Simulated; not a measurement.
An input (plane waves, PAW) for rocksalt-structured ThP that has something wrong with it:

```yaml
crystal:
  lattice:
    - [0.0, 2.9260490134, 2.9260490134]
    - [2.9260490134, 0.0, 2.9260490134]
    - [2.9260490134, 2.9260490134, 0.0]
  atoms:
    - { symbol: Th, position: [0.5, 0.5, 0.5] }
    - { symbol: P, position: [0.0, 0.0, 0.0] }
basis:
  ecutwfc: "40 Ry/bohr"
  ecutrho_ratio: 4
kpoints:
  mp_grid: { grid: [10, 10, 10] }
hamiltonian:
  xc: pbe
scf:
  occupations: { method: gaussian, width: 0.05 }
  max_iter: 80
output:
  forces: true
  stress: true
magnetization:
  noncollinear: true
  spin_orbit: true
```

Launched as:
```sh
dft run input.yaml --threads 4 --pin off --max-ram 8192MiB --backend cpu --events-out ev --progress --plain --runs-dir out
```

What is wrong with it?

A cutoff in the wrong unit. Against the sound input: basis.ecutwfc: 420 → "40 Ry/bohr" (the cap on iterations is only a precaution).

What the program printed:

```
Error: YAML parse error: error: line 10 column 12: unknown unit factor `Ry/bohr`
  --> <input>:10:12
   |
```

The input was refused before any iteration. Cost: 0.04 s on 4 threads of Arm Neoverse N1, on a shared host, peak memory 0.021 GiB. The run before the change (PBE with spin–orbit coupling, 420 eV, 10×10×10 mesh) gave:

```tsv
run	P (GPa)	gap on the mesh (eV)	cell moment (μB)	largest force component (eV/Å)
sound	0.0	metal	0.00 (no moment typed)	0.000
```

The start was a prototype's sites filled with these elements; the Crystallography Open Database holds the compound in this structure.
